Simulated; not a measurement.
# CuF: how the settings move a single-point run

Aim: see which settings change the result for CuF, by how much, and at what cost. The cell is built on a prototype (zincblende) and needn't be the phase found in nature.

Method: reference: DFT, HSE06, plane waves, PAW.

## (1) The structure to begin with

The structure is cubic, space group F-43m (No. 216). Conventional cell: a = 4.780 Å, b = 4.780 Å, c = 4.780 Å, α = 90.00°, β = 90.00°, γ = 90.00°. Around Cu (site symmetry -43m) lie 4 F at 2.07 Å. Around F (site symmetry -43m) lie 4 Cu at 2.07 Å.

Coordinates:

```xyz
2
Lattice="0.0000 2.3899 2.3899 2.3899 0.0000 2.3899 2.3899 2.3899 0.0000" Properties=species:S:1:pos:R:3 pbc="T T T"
Cu    0.0000    0.0000    0.0000
F     1.1950    1.1950    1.1950
```

## (2) Baseline

Contents of input.yaml:

```yaml
crystal:
  lattice:
    - [0.0, 2.3899233667, 2.3899233667]
    - [2.3899233667, 0.0, 2.3899233667]
    - [2.3899233667, 2.3899233667, 0.0]
  atoms:
    - { symbol: Cu, position: [0.0, 0.0, 0.0] }
    - { symbol: F, position: [0.25, 0.25, 0.25] }
kpoints:
  mp_grid: { grid: [4, 4, 4] }
hamiltonian:
  xc: hse06
scf:
  occupations: { method: fermi_dirac, width: 0.02 }
  n_extra_bands: 4
output:
  forces: true
  stress: true
  eigenvalues: true
```

On the command line:

```sh
$ dft run input.yaml --threads 4 --pin off --max-ram 3686MiB --backend cpu --events-out ev --progress --plain --runs-dir out
```

## (3) Variant: mp_grid.grid [6, 6, 6], xc pbesol, accuracy low

Edit input.yaml of step 2 so:

```diff
@@ -9,5 +9,5 @@
 kpoints:
-  mp_grid: { grid: [4, 4, 4] }
+  mp_grid: { grid: [6, 6, 6] }
 hamiltonian:
-  xc: hse06
+  xc: pbesol
 scf:
@@ -19 +19,2 @@
   eigenvalues: true
+accuracy: low
```

## (4) Changing settings: mp_grid.grid [6, 6, 6], xc pbesol

Edit input.yaml of step 2 so:

```diff
@@ -9,5 +9,5 @@
 kpoints:
-  mp_grid: { grid: [4, 4, 4] }
+  mp_grid: { grid: [6, 6, 6] }
 hamiltonian:
-  xc: hse06
+  xc: pbesol
 scf:
```

## (5) Variant: exchange pbe, correlation pbe, coeff 0.2, omega 0.2078

Edit input.yaml of step 2 so:

```diff
@@ -11,3 +11,6 @@
 hamiltonian:
-  xc: hse06
+  xc:
+    exchange: pbe
+    correlation: pbe
+    exx: { coeff: 0.2, omega: 0.2078 }
 scf:
```

## (6) Changing settings: exchange pbe, correlation pbe, coeff 0.2, omega 0.5

Edit input.yaml of step 2 so:

```diff
@@ -11,3 +11,3 @@
 hamiltonian:
-  xc: hse06
+  xc: { exchange: pbe, correlation: pbe, exx: { coeff: 0.2, omega: 0.5 } }
 scf:
```

## (7) Changing settings: exchange pbe, correlation pbe, coeff 0.1, omega 0.3

Edit input.yaml of step 2 so:

```diff
@@ -11,3 +11,3 @@
 hamiltonian:
-  xc: hse06
+  xc: { exchange: pbe, correlation: pbe, exx: { coeff: 0.1, omega: 0.3 } }
 scf:
```

## (8) Changing settings: n_extra_bands 24

Edit input.yaml of step 2 so:

```diff
@@ -14,3 +14,3 @@
   occupations: { method: fermi_dirac, width: 0.02 }
-  n_extra_bands: 4
+  n_extra_bands: 24
 output:
```

Before running it: what results should come out? Wanted: for each run, ending; energy change; pressure; gap; force.

As calculated:

```
                                                      run     ending   energy change  pressure (GPa)  gap (eV)  force (eV/Å)  cycles   time
                                                reference  converged               0             3.9      0.39          0.00      31   12 s
       1: mp_grid.grid [6, 6, 6], xc pbesol, accuracy low  converged  not comparable            -0.9      0.00          0.00       9  1.8 s
                     2: mp_grid.grid [6, 6, 6], xc pbesol  converged  not comparable            -0.9      0.00          0.00       9  1.6 s
3: exchange pbe, correlation pbe, coeff 0.2, omega 0.2078  converged  not comparable             3.7      0.00          0.00      22   11 s
   4: exchange pbe, correlation pbe, coeff 0.2, omega 0.5  converged  not comparable             3.9      0.00          0.00      19   11 s
   5: exchange pbe, correlation pbe, coeff 0.1, omega 0.3  converged  not comparable             4.1      0.00          0.00      17  9.8 s
                                      6: n_extra_bands 24  converged    0.0 meV/atom             3.9      0.39          0.00      27   14 s
```

Residual by cycle in the longest SCF loop of each run; runs are numbered as in the table. The quantity is the density residual dr2, in eV.

```
cycle  reference    run 1    run 2    run 3    run 4    run 5    run 6
    1      0.453    0.107    0.107    0.346   0.0117   0.0124     0.47
    2       0.21    0.347    0.347    0.206   0.0209   0.0228    0.239
    3     0.0303   0.0145   0.0145  0.00735   7.9e-4   7.6e-4    0.031
    4    0.00418  0.00459  0.00459   0.0022   4.3e-5   5.4e-5  0.00639
    5     9.3e-4   5.7e-4   5.7e-4   8.2e-4   1.8e-6   1.9e-6  0.00321
    6     7.0e-4   3.2e-4   3.2e-4  0.00136   7.8e-8   6.4e-8  0.00328
    8     0.0073   9.6e-7   9.6e-7   1.3e-5  2.3e-10  1.6e-10   1.6e-7
    9     0.0017   9.9e-8   9.9e-8   5.1e-6        -        -  2.0e-10
   10     3.9e-4        -        -        -        -        -        -
   11     8.9e-5        -        -        -        -        -        -
   12     5.4e-5        -        -        -        -        -        -
   13     1.3e-6        -        -        -        -        -        -
```

«n_extra_bands 24» leaves the energy as it was. Of the variants the dearest is «n_extra_bands 24» (14 s), the cheapest «mp_grid.grid [6, 6, 6], xc pbesol» (1.6 s), on a shared host.

Timing: 7 timed runs behind this (inputs of 2 atoms) took 1.6 to 14 s of wall time each (median 11 s), on 4 threads (processor not recorded). Among them: HSE06 single point, 12 s. The program was a development build.
